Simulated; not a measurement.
## Is this Ti2AlN3 structure a true minimum?

The structure comes from a generated guess, relaxed at this level; another structure or a mixture of phases may lie lower.

The calculation used DFT PBE, scalar-relativistic, plane waves, PAW. Plane waves to 420 eV, a k mesh through Γ of 12×12×6 on the computed 6-atom cell and Gaussian smearing (0.10 eV); no spin polarisation.

The cell below (6 atoms, space group P-3m1 (No. 164)) is relaxed within its symmetry.

```cif
data_structure
_symmetry_space_group_name_H-M 'P 1'
_symmetry_Int_Tables_number 1
_cell_length_a 2.9606
_cell_length_b 2.9606
_cell_length_c 7.3131
_cell_angle_alpha 90.000
_cell_angle_beta 90.000
_cell_angle_gamma 120.000
_cell_volume 55.51
loop_
_atom_site_label
_atom_site_type_symbol
_atom_site_fract_x
_atom_site_fract_y
_atom_site_fract_z
_atom_site_occupancy
Ti1 Ti 0.33333 0.66667 0.66127 1
Ti2 Ti 0.66667 0.33333 0.33873 1
Al1 Al 0.00000 0.00000 0.00000 1
N1 N 0.00000 0.00000 0.50000 1
N2 N 0.33333 0.66667 0.15566 1
N3 N 0.66667 0.33333 0.84434 1
```

For the test a repeat of it with 12 atoms (edges 2.96, 5.13, 7.31 Å) was strained at random (σ = 1.5 % a component), the atoms were moved at random (σ = 0.05 Å), and all was relaxed again on a coarse 8×4×4 mesh (in the run’s order of axes) with 0.20 eV smearing, with no symmetry imposed.

Task: What happens?

Result: It returns, within 1 meV/atom of the unmoved cell on that mesh and with the same symmetry when read at 0.1 Å. No instability shows in this cell; modes of other wave vectors, which need another repeat, aren't tested.

Wall times, where recorded: PBE single point (12 atoms), 13 s; PBE cell relaxation (2 runs, 6 to 12 atoms), 42 s to 4.7 min each. They ran on one thread of Intel Xeon at 2.7 GHz. Launch command: `dft run input.yaml --threads 1 --pin off --max-ram 2560MiB --backend cpu --events-out ev --progress --plain --runs-dir out`. This isn't a like-for-like benchmark. The hosts were shared with other jobs. The program was a development build.
